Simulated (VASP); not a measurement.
# V: relaxation of the cell

V, Im-3m (no. 229), 1 atom in the cell. PBEsol, DFT+U; PAW potentials V_sv (PBE set).

The cell is changed on purpose: volume scaled by 1.1.

What the run is for: cell; Relaxation passes: 3.

## Input

INCAR.step1:
```
GGA = PS ; ISPIN = 2
MAGMOM = 2 ; LORBIT = 11
LDAU = True ; LDAUTYPE = 2
LDAUL = 2 ; LDAUU = 6
LDAUJ = 0 ; ISMEAR = -1
SIGMA = 0.02 ; LWAVE = False
LCHARG = False ; NSW = 80
PREC = Accurate ; LASPH = True
LREAL = False ; ALGO = Normal
EDIFF = 1E-7 ; NELM = 200
GGA_COMPAT = False ; IBRION = 2
ISIF = 3 ; EDIFFG = -0.002
NELMIN = 4 ; ENCUT = 700
LMAXMIX = 4 ; KPAR = 2
POTIM = 0.5
```

INCAR.step4, as INCAR.step1 but for:
```
- NSW = 80
- IBRION = 2
- ISIF = 3
- EDIFFG = -0.002
- NELMIN = 4
- POTIM = 0.5
+ ISIF = 2
```

KPOINTS:
```
Automatic mesh
0
Gamma
  16 16 16
  0 0 0
```

POSCAR.step1:
```
V
1.0
   -1.5632333928      1.5632333928      1.5632333928
    1.5632333928     -1.5632333928      1.5632333928
    1.5632333928      1.5632333928     -1.5632333928
V
1
Direct
    0.0000000000      0.0000000000      0.0000000000
```

Commands (each step's output is kept before the next begins):
```
cat potpaw_PBE.64/V_sv/POTCAR > POTCAR
cp INCAR.step1 INCAR
cp POSCAR.step1 POSCAR
mpirun -np 2 vasp_std > vasp.out
cp CONTCAR POSCAR
mpirun -np 2 vasp_std > vasp.out
cp CONTCAR POSCAR
mpirun -np 2 vasp_std > vasp.out
cp CONTCAR POSCAR
cp INCAR.step4 INCAR
mpirun -np 2 vasp_std > vasp.out
```

## Result

- Volume (A^3): 21.775
- Pressure left (GPa): 0.00
- Ionic steps: 10
- SCF steps in all: 129

Ionic steps (each pass sets up its plane waves anew for its first cell):

| Pass | Step | Energy (eV) | Volume (A^3/atom) | Pressure (GPa) | SCF steps |
|---|---|---|---|---|---|
| 1 | 1 | -4.11514 | 15.2803 | 28.73 | 20 |
| 1 | 2 | -4.57623 | 22.1758 | -0.90 | 15 |
| 1 | 3 | -4.57724 | 21.7062 | 0.21 | 9 |
| 1 | 4 | -4.57728 | 21.8504 | -0.13 | 10 |
| 1 | 5 | -4.57730 | 21.7950 | -0.01 | 7 |
| 2 | 6 | -4.58191 | 21.7950 | -0.05 | 17 |
| 2 | 7 | -4.58191 | 21.7730 | -0.01 | 6 |
| 2 | 8 | -4.58191 | 21.7640 | 0.01 | 5 |
| 3 | 9 | -4.58189 | 21.7640 | 0.02 | 17 |
| 3 | 10 | -4.58189 | 21.7745 | 0.01 | 6 |

The volume after each pass is 21.7950, 21.7640, 21.7745 A^3/atom.

Limits: U on an itinerant metal swells the cell and the moments, so these show the settings, not the material.

VASP 6.6.1 took 222 s on 2 cores (AMD EPYC 9R45 (Zen 5)), a shared host.
